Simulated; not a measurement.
All numbers below come from an electronic-structure code, DFT PBE, scalar-relativistic, plane waves, PAW. Settings: cutoff 420 eV, Γ-centred meshes spaced at most about 0.3 Å⁻¹, and about 0.25 Å⁻¹ or finer for metals (2π included), Gaussian smearing. No spin polarisation.

Each guess is relaxed in cell and atoms at zero pressure, on a coarse mesh first where it starts far from rest and then on a converged one. The steps can't lower the symmetry of the start, but it can rise. Energies are static (0 K, no zero-point motion).

Two unrelaxed guesses for LiSi₂N₂:

A.

```
CELL_PARAMETERS angstrom
3.42224 0.00000 0.00000
-1.71112 2.96375 0.00000
0.00000 0.00000 5.61446
ATOMIC_POSITIONS crystal
Li 0.00000 0.00000 0.00000
Si 0.33333 0.66667 0.22650
Si 0.66667 0.33333 0.77350
N 0.33333 0.66667 0.60700
N 0.66667 0.33333 0.39300
```

B.

```
CELL_PARAMETERS angstrom
6.39885 0.00000 0.00000
0.00000 6.39885 0.00000
0.00000 0.00000 3.27892
ATOMIC_POSITIONS crystal
Li 0.00000 0.00000 0.00000
Li 0.50000 0.50000 0.00000
Si 0.38273 0.88273 0.00000
Si 0.11727 0.38273 0.00000
Si 0.61727 0.11727 0.00000
Si 0.88273 0.61727 0.00000
N 0.17838 0.67838 0.50000
N 0.32162 0.17838 0.50000
N 0.82162 0.32162 0.50000
N 0.67838 0.82162 0.50000
```

Task: Which guess leads to the lower structure, and by how much?

Result: A ends lower, by 232 meV/atom. A: P-3m1 at 11.4 Å³/atom → P-3m1 at 13.7 Å³/atom; B: P4/mbm at 13.4 Å³/atom → P4/mbm at 14.1 Å³/atom. The shortest distance is 1.78 Å (Si–N) in the end of A and 1.70 Å (Si–N) in the end of B. The end of B holds Si–Si pairs (shortest 2.26 Å); in the end of A the shortest Si–Si distance is 2.89 Å. End of A. Conventional cell: a = 2.895 Å, c = 9.459 Å. Li has 6 Si at 2.86 Å and 6 Li at 2.89 Å; Si is surrounded by 3 N at 1.78 Å and 3 Li at 2.86 Å; N has 3 Si at 1.78 Å. End of B. Conventional cell: a = 6.935 Å, c = 2.935 Å. Li is surrounded by 4 Si at 2.79 Å, 8 N at 2.90 Å and 2 Li at 2.94 Å; Si is surrounded by 2 N at 1.70 Å, 1 Si at 2.26 Å and 2 Li at 2.79 Å; N is surrounded by 2 Si at 1.70 Å and 4 Li at 2.90 Å.

Cells without such a test can be saddle points. Shaken at random and relaxed again, the end of A falls into a cell with space group Pm (No. 6), 241 meV/atom lower and the lowest form computed, so it is a saddle point or a shallow minimum. No dispersion correction is applied, so the spacing and binding between layers, chains or molecules are poorly described (P-3m1), and this can change margins and order among such cells. In P-3m1 an odd number of electrons in the primitive cell allows no gap without spin; a larger cell or a magnetic state could open one. Some structure types and database cells were kept out of the candidates from the start, so a known form may be missing.
